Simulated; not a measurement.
**PbO2 (CdCl2-type structure)**

The computed numbers are results of PBE, scalar-relativistic (no spin polarisation) in a plane-wave PAW code at 420 eV, Γ-centred 12×12×12 mesh, 0.05 eV Gaussian smearing. The datasets are the program's generated set soft_2.

```
Pb O
1.0
     1.72316    0.99487    4.44785
    -1.72316    0.99487    4.44785
     0.00000   -1.98974    4.44785
Pb O
1 2
Direct
  0.00000 0.00000 0.00000
  0.25565 0.25565 0.25565
  0.74435 0.74435 0.74435
```

This is a trial structure; measured cells of the compound in the Crystallography Open Database are in space groups Pbcn, P42/mnm.

The geometry was relaxed with PBE and stays fixed; the gap of the first row includes a band path, the others are on their meshes. A negative pressure means that the level wants a smaller cell.

| level | k-mesh | gap (eV) | P (GPa) | rough cost (core-min) |
| --- | --- | --- | --- | --- |
| PBE | 12×12×12 | 0.13 | 0.0 | – |
| PBE with spin–orbit coupling | 12×12×12 | 0.16 | -0.3 | 1.1 |
| PBEsol | 12×12×12 | 0.08 | -4.8 | 0.13 |

Q: What do the gap and the pressure become under LDA (12×12×12)?

A: Gap 0.02 eV (close to the smearing width), pressure -8.5 GPa; cost roughly 8 core-seconds.

Q: Give the gap and the pressure for r²SCAN (12×12×12, 500 eV).

A: Gap 0.36 eV, pressure -5.8 GPa; cost of the order of 24 core-seconds.

**Why the levels differ.**

The pressures rise from LDA over PBEsol to PBE. The gradient terms favour an uneven density and so weaken the binding; PBEsol's are smaller than PBE's, and LDA has none.

The structure is built of weakly bound layers, and this functional has no dispersion term, so their spacing and all that hangs on it (volume, the soft elastic constants, low modes, dielectric constants) are poorly given.

Gaps under 0.15 eV aren't resolved from a metal at this smearing.

Pressures are a third of the stress tensor's trace; costs are rough, on shared cores (Arm Neoverse V2).
